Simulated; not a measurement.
Ta2C at a changed volume — field gradients at the nuclei

The cell is a COD entry, relaxed with PBE at fixed cell and then changed (volume scaled by 0.94, ions relaxed).

```cif
data_structure
_symmetry_space_group_name_H-M 'P 1'
_symmetry_Int_Tables_number 1
_cell_length_a 3.0425
_cell_length_b 3.0425
_cell_length_c 4.8454
_cell_angle_alpha 90.000
_cell_angle_beta 90.000
_cell_angle_gamma 120.000
_cell_volume 38.84
loop_
_atom_site_label
_atom_site_type_symbol
_atom_site_fract_x
_atom_site_fract_y
_atom_site_fract_z
_atom_site_occupancy
Ta1 Ta 0.33333 0.66667 0.25646 1
Ta2 Ta 0.66667 0.33333 0.74354 1
C3 C 0.00000 0.00000 0.00000 1
```

Atom numbers follow the list; atoms alike are taken as one site, whose name carries the number of the first.

Method: Kohn–Sham DFT, PBE, plane waves and PAW, scalar-relativistic, 420 eV cutoff, Γ-centred 17×17×10 k-points, Fermi–Dirac smearing 0.05 eV.

C_Q = eQV_zz/h, which is 24.18 MHz for Q = 1 b and V_zz = 10²¹ V/m²; η = (V_xx − V_yy)/V_zz.

¹⁸¹Ta: I = 7/2, Q = 3170 mb. Nuclear quadrupole moments: year-2017 set (Pyykkö).

| site | atoms (order as listed) | first shell | V_zz (10²¹ V/m²) | η | C_Q (MHz) |
| --- | --- | --- | --- | --- | --- |
| Ta | 1, 2 | 3 C at 2.15 Å | -9.02 | 0.00 | -692 |
| C | 3 | 6 Ta at 2.15 Å | -0.022 | 0.00 | – |

An axis of threefold or higher order runs through Ta and C, so V_zz lies along it and η is zero.

C has no stable isotope with a ground-state quadrupole moment in the table, so no C_Q is given.

The run finds no gap above 0.1 eV (a metal, or nearly one), so the gradients can move by 10 % or more with the k-mesh. Without spin–orbit coupling the gradients at and beside Ta can be off by some per cent, at some sites by more. With these PAW files V_zz is typically within 2 to 3 % of all-electron values, but misses above 10 % occur on Ta. At this changed cell the PBE pressure is 23 GPa.

The relaxation (3 steps) took 33 s of wall time (33 s of CPU time) and 0.62 GiB at its peak, on 1 thread of Intel Xeon Platinum 8259CL CPU @ 2.50GHz (Skylake/Cascade Lake) (x86_64; 16 cores open to the job, memory cap 3.0 GiB, no GPU), a shared host with a load of 0.7 a core.
